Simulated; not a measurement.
Input

```yaml
crystal:
  lattice:
    - [6.3716921473, 0.0, 0.0]
    - [-3.1858460737, 5.5180472646, 0.0]
    - [0.0, 0.0, 4.9902282329]
  atoms:
    - { symbol: Se, position: [0.1533283339, 1.0, 0.3333333333] }
    - { symbol: Se, position: [1.0, 0.1533283339, 0.6666666667] }
    - { symbol: Se, position: [0.8466716661, 0.8466716661, 0.0] }
hamiltonian:
  xc: revpbe
  pseudopotentials:
    kind: paw_fr
    paw:
      Se: "pseudopotentials/Se.paw"
basis:
  ecutwfc: 420
  fft_grid_basis: typed
kpoints:
  mp_grid: { grid: [4, 4, 5], shift: [0, 0, 0] }
magnetization:
  noncollinear: true
  spin_orbit: true
scf:
  occupations: { method: fermi_dirac, width: 0.05 }
```

and its output:

```
Engine: dft, x86_64-unknown-linux-gnu
Pseudopotentials: kind: paw_fr
Pseudopotential: Se, paw_fr, valence charge 16, recommended cutoff 420 eV (normal) 
Functional definition: revPBE
  parameter kappa = 1.245
  parameter beta = 0.06672455060314922
  exchange = pbe_x(kappa = kappa, mu = beta*pi^2/3)
  correlation = pbe_c(beta = beta)
non-collinear run that drives no moment, with spin-orbit: no starting moment large enough to seed its density (crystal.atoms[].spin), no starting occupations that ask for one, no magnetisation constraint and no magnetic field, so the semilocal B_xc is pinned to zero
Crystal: 3 atoms, lattice volume = 175.453 Å³
Basis set: ecut = 420 eV, 3437 PW (Γ)
Bands: 58, of which v1, the nominal top of the filled ones, is band 48 counted from 1 (47 counted from 0)
Symmetry: 6 space group operations + 6 with time reversal
Magnetic group: BNS 152.34 (UNI 1264), of the structure as read, at distance tolerance 5.6e-5 Å
k-points: 14 of 80 (time reversal used)
Projection manifold: j_resolved (fully-relativistic pseudo-atomic orbitals)
Non-local potential: Se, projectors of the file, l = 0: 2, l = 1: 4, l = 2: 6, l = 3: 2
PAW form: soft (Blöchl's): semilocal exchange-correlation on the pseudo side does not see the compensation charge
PAW frozen core: Se, regenerated for the run's functional, and the local potential with it (the file was generated under x = pbe(κ = 0.804, μ = 0.2195149727645171), c = pbe(β = 0.06672455060314922))
PAW one-centre angular grid: Se, 590 points (default); XC on 96 Gauss nodes
Initial density: superposition of atomic densities (chi_scale 0.1, normalization cell)
Initial wavefunctions: pseudopotential atomic-orbital guess
Functional: x = revpbe(κ = 1.245, μ = 0.2195149727645171), c = pbe(β = 0.06672455060314922)
SCF iter   1: F=—  HF=-16420.978688 eV  |F-HF|=—  |Δ(HF+E_count)|=         —  Δρ=2.10e-2  dr2=5.71e-1  dr2_m=0.00e0 (ungated)  ethr=3.10e-3  |M|=0.00e0 ∫|m|=0.00e0 μB  |m|>n=0.0e0 m-floor=0.0e0 τ_xc=0.0e0  β_m=0.30  ⟨swp⟩=11.1  Hψ=4072  notcnv=0
spin=Noncollinear: Resta preconditioning applied to the charge; magnetization (m_x, m_y, m_z) channels mix plain (no charge-response kernel on spin).
SCF iter   2: F=—  HF=-16420.913908 eV  |F-HF|=—  |Δ(HF+E_count)|=   6.48e-2  Δρ=1.48e-2  dr2=2.94e-1  dr2_m=0.00e0 (ungated)  ethr=1.19e-3  |M|=0.00e0 ∫|m|=0.00e0 μB  |m|>n=0.0e0 m-floor=0.0e0 τ_xc=0.0e0  β_m=0.65  ⟨swp⟩=2.0  Hψ=974  notcnv=0
SCF iter   3: F=—  HF=-16420.858540 eV  |F-HF|=—  |Δ(HF+E_count)|=   5.54e-2  Δρ=1.28e-3  dr2=3.26e-3  dr2_m=0.00e0 (ungated)  ethr=6.13e-4  |M|=0.00e0 ∫|m|=0.00e0 μB  |m|>n=0.0e0 m-floor=0.0e0 τ_xc=0.0e0  β_m=0.66  ⟨swp⟩=2.0  Hψ=972  notcnv=0  defer=25
SCF iter   4: F=—  HF=-16420.859980 eV  |F-HF|=—  |Δ(HF+E_count)|=   1.44e-3  Δρ=6.40e-4  dr2=7.07e-4  dr2_m=0.00e0 (ungated)  ethr=6.78e-6  |M|=0.00e0 ∫|m|=0.00e0 μB  |m|>n=0.0e0 m-floor=0.0e0 τ_xc=0.0e0  β_m=0.81  ⟨swp⟩=2.0  Hψ=1448  notcnv=0  defer=52
SCF iter   5: F=—  HF=-16420.860623 eV  |F-HF|=—  |Δ(HF+E_count)|=   6.43e-4  Δρ=1.49e-4  dr2=6.24e-5  dr2_m=0.00e0 (ungated)  ethr=1.47e-6  |M|=0.00e0 ∫|m|=0.00e0 μB  |m|>n=0.0e0 m-floor=0.0e0 τ_xc=0.0e0  β_m=0.76  ⟨swp⟩=3.0  Hψ=1454  notcnv=0  defer=52
SCF iter   6: F=—  HF=-16420.860630 eV  |F-HF|=—  |Δ(HF+E_count)|=   6.49e-6  Δρ=5.24e-5  dr2=6.20e-6  dr2_m=0.00e0 (ungated)  ethr=1.30e-7  |M|=0.00e0 ∫|m|=0.00e0 μB  |m|>n=0.0e0 m-floor=0.0e0 τ_xc=0.0e0  β_m=0.88  ⟨swp⟩=2.0  Hψ=1436  notcnv=0  defer=52
SCF iter   7: F=—  HF=-16420.860636 eV  |F-HF|=—  |Δ(HF+E_count)|=   5.81e-6  Δρ=1.01e-5  dr2=2.96e-7  dr2_m=0.00e0 (ungated)  ethr=1.29e-8  |M|=0.00e0 ∫|m|=0.00e0 μB  |m|>n=0.0e0 m-floor=0.0e0 τ_xc=0.0e0  β_m=0.94  ⟨swp⟩=2.0  Hψ=1012  notcnv=0  defer=52
SCF iter   8: F=-16420.860636 eV  HF=-16420.860636 eV  |F-HF|=2.54e-8  |Δ(HF+E_count)|=   4.03e-7  Δρ=1.90e-6  dr2=1.23e-8  dr2_m=0.00e0 (ungated)  ethr=2.08e-10  |M|=0.00e0 ∫|m|=0.00e0 μB  |m|>n=0.0e0 m-floor=0.0e0 τ_xc=0.0e0  ⟨swp⟩=3.0  Hψ=1592  notcnv=0
SCF 1 converged in 8 iterations: F = -16420.860636 eV  dr2 = 1.23e-8
SCF converged after 8 iterations
Magnetization: |M| = 0.0000 μB,  M = (+0.0000, +0.0000, +0.0000) μB
Absolute magnetization: 0.0000 μB (∫|m|)
  site 0: m = (+0.0000, +0.0000, +0.0000) μB, |m| = 0.0000 μB  (R = 0.98 Å)
  site 1: m = (+0.0000, +0.0000, +0.0000) μB, |m| = 0.0000 μB  (R = 0.98 Å)
  site 2: m = (+0.0000, +0.0000, +0.0000) μB, |m| = 0.0000 μB  (R = 0.98 Å)
Free energy (F): -16420.860636 eV
Harris-Foulkes:  -16420.860636 eV  (|F-HF|=2.54e-8)
Internal energy: -16420.860636 eV  (E = F + TS)
E sigma→0 (E₀):  -16420.860636 eV
Fermi energy:    0.889838 eV
--- Per-component energies (eV) ---
  E_band       = -1523.533364
  E_kinetic    = 350.335611
  E_local      = -11394.559094  (includes V_loc(G=0)·N_el)
  E_nonlocal   = -1786.526725
  E_hartree    = 5470.462514
  E_xc         = -310.261649
  E_vxc        = -290.168799  (∫ρ·V_xc dr)
  E_paw        = -5748.889153  (= ΣΔE_a)
  E_vpaw       = 656.460315  (= ΣTr[D̂ρ^β])
  E_aug_tail   = -0.001803  (compensation charges beyond the density's cutoff)
  E_ewald      = -3000.829125
  E_core_change = -0.591211  (= ΣΔE_core)
  E_smearing   = -0.000000  (= −TS)
  E_closure    = -0.000000  (closes the sum)
  Σ components = -16420.860636   (vs F -16420.860636, Δ=0.00e0)
```

The run behind this (3 atoms in its input) needed 26 s (wall time) on one thread (processor not recorded). The program was a development build.
